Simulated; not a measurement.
The cell below belongs to a search over invented structures; it isn't taken from experiment.

Input and command of a plane-wave DFT calculation:

```yaml
crystal:
  lattice:
    - [-1.94683977, 1.94683977, 4.61740185]
    - [1.94683977, -1.94683977, 4.61740185]
    - [1.94683977, 1.94683977, -4.61740185]
  atoms:
    - { symbol: Lu, position: [0.99660313, 0.99660313, 0.0] }
    - { symbol: B, position: [0.65776658, 0.65776658, 0.0] }
    - { symbol: Rh, position: [0.42358857, 0.42358857, 0.0] }
    - { symbol: Rh, position: [0.26552087, 0.76552087, 0.5] }
    - { symbol: Rh, position: [0.76552087, 0.26552087, 0.5] }
basis:
  ecutwfc: 420
kpoints:
  mp_grid: { grid: [6, 6, 6] }
hamiltonian:
  xc: pbe
scf:
  occupations: { method: gaussian, width: 0.2 }
  lower_state_search: "off"
output:
  forces: true
  stress: true
  eigenvalues: true
relax:
  adjacent_minimum: "off"
  f_tol: 0.08
  max_steps: 16
  cell: { stress_tol: 0.8 }
```

```bash
dft run input.yaml --threads 1 --pin off --max-ram 2560MiB --backend cpu --events-out ev --progress --plain --runs-dir out
```

Processor: Intel(R) Xeon(R) Platinum 8559C (Emerald Rapids), 1 thread, on a host shared with other jobs.

Q: Estimate time, memory and problem size.

A: About 71 s, peak memory 0.47 GiB. It solves 48 bands at 30 k points (after reduction by symmetry) with about 1435 plane waves (on the last cell), in 60 SCF iterations over 7 ionic steps.
